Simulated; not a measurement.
**Notes on AsRu**

```yaml
crystal:
  lattice:
    - [0.00000, 2.69958, 2.69958]
    - [2.69958, 0.00000, 2.69958]
    - [2.69958, 2.69958, 0.00000]
  atoms:
    - { symbol: Ru, position: [0.00000, 0.00000, 0.00000] }
    - { symbol: As, position: [0.50000, 0.50000, 0.50000] }
```

Single point with PBE, with U_eff = 3.05 eV on Ru d (all-electron-ortho-atomic projectors), collinear spin. Cutoff 420 eV, PAW datasets, 8×8×8 Γ-centred k mesh, fermi-dirac filling (width 0.0572 eV).

Magnetic state (reached from a saved solution, and it need not be the lowest): Ru1 down.

Q: Is the cell too large or too small?

A: The pressure is -12.0 GPa (compression positive), so with the atoms held at these fractions the cell would first shrink.

Q: What do density and ELF say about some of the short contacts?

A: Ru–As at 2.70 Å: least valence density 0.34 e/Å³ and ELF 0.39 there. These are pseudo-fields; inside the PAW spheres they differ from the all-electron ones.

Q: How large are the moments?

A: Ru1 -1.40 μB of spin moment in Bader basins; net size 1.24 μB a cell.

Q: How is the charge shared?

A: Bader charges in e: As -0.20, Ru +0.20. In the mean Ru gives up most and As takes most.

Q: Metal or insulator?

A: It is a metal, with about 1.1 states/eV a cell as the mean within 0.25 eV of the Fermi level, mostly Ru d (54 %) and As p (35 %).

Origin: a known structure type with other elements, at an estimated volume, so it need not be a known compound. Caveats: atoms or cell far from equilibrium.

Cost: the run behind this (2 atoms in its input) took 2.9 min on one thread (processor not recorded). The program was a development build.
